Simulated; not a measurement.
Level of theory: DFT PBE, scalar-relativistic, plane waves, PAW. Several structures of LuSi2N from a search were relaxed, and the powder pattern of one of them was computed from 10° to 70° in 2θ (λ = 1.5406 Å).

Cu Kα1 powder pattern (kinematic, no thermal factors).
2θ (°) (relative intensity): 15.00 (100), 26.76 (68), 30.27 (43), 30.81 (88), 38.20 (64), 40.84 (71), 41.26 (36), 46.11 (10), 49.49 (44), 54.11 (12), 55.14 (22), 57.48 (14), 61.37 (18), 62.32 (14), 62.95 (4), 64.19 (20), 64.50 (24), 69.66 (19)

Task: Which structure gives it?
A.

Space group P-3m1 (No. 164). a = 4.102 Å, b = 4.102 Å, c = 9.140 Å, α = 90.00°, β = 90.00°, γ = 120.00°
| atom | site | symmetry | x | y | z |
| --- | --- | --- | --- | --- | --- |
| Lu | 2d | 3m. | 0.6667 | 0.3333 | 0.3741 |
| Si | 2c | 3m. | 0.0000 | 0.0000 | 0.8725 |
| Si | 2d | 3m. | 0.6667 | 0.3333 | 0.8154 |
| N | 2d | 3m. | 0.3333 | 0.6667 | 0.3832 |

B.

Space group Cmc2_1 (No. 36). a = 3.725 Å, b = 13.005 Å, c = 5.559 Å, α = 90.00°, β = 90.00°, γ = 90.00°
```
atom  site  symmetry       x       y       z
  Lu    4a       m.. 0.0000  0.8403  0.2675
  Si    4a       m.. 0.5000  0.9389  0.6473
  Si    4a       m.. 0.5000  0.6617  0.2657
   N    4a       m.. 0.0000  0.5545  0.8195
```

C.

Space group P4mm (No. 99). a = 3.329 Å, b = 3.329 Å, c = 5.901 Å, α = 90.00°, β = 90.00°, γ = 90.00°
```json
{"atom": "Lu", "site": "1b", "symmetry": "4mm", "x": "0.5000", "y": "0.5000", "z": "0.6557"}
{"atom": "Si", "site": "1a", "symmetry": "4mm", "x": "0.0000", "y": "0.0000", "z": "0.2976"}
{"atom": "Si", "site": "1b", "symmetry": "4mm", "x": "0.5000", "y": "0.5000", "z": "0.1494"}
{"atom": "N", "site": "1a", "symmetry": "4mm", "x": "0.0000", "y": "0.0000", "z": "0.6054"}
```

Result: C. Its strongest line, at 2θ = 15.00°, has d = λ/(2 sin θ) = 5.901 Å and is the (0 0 1) reflection of the conventional P4mm cell with a = 3.329 Å, c = 5.901 Å. The others have their strongest lines at 31.6° (Cmc2_1); 31.9° (P-3m1). In energy it lies 53 meV/atom above the lowest of those shown.

These are computed cells and needn't be stable.

Cost: 3 of the runs behind this (PBE cell relaxation; inputs of 4 to 8 atoms) took 43 s to 2.8 min of wall time each, on one thread of Intel Xeon 6975P-C (Granite Rapids). Launch command: `dft run input.yaml --threads 1 --pin off --max-ram 2560MiB --backend cpu --events-out ev --progress --plain --runs-dir out`. The hosts were shared with other jobs. The program was a development build.
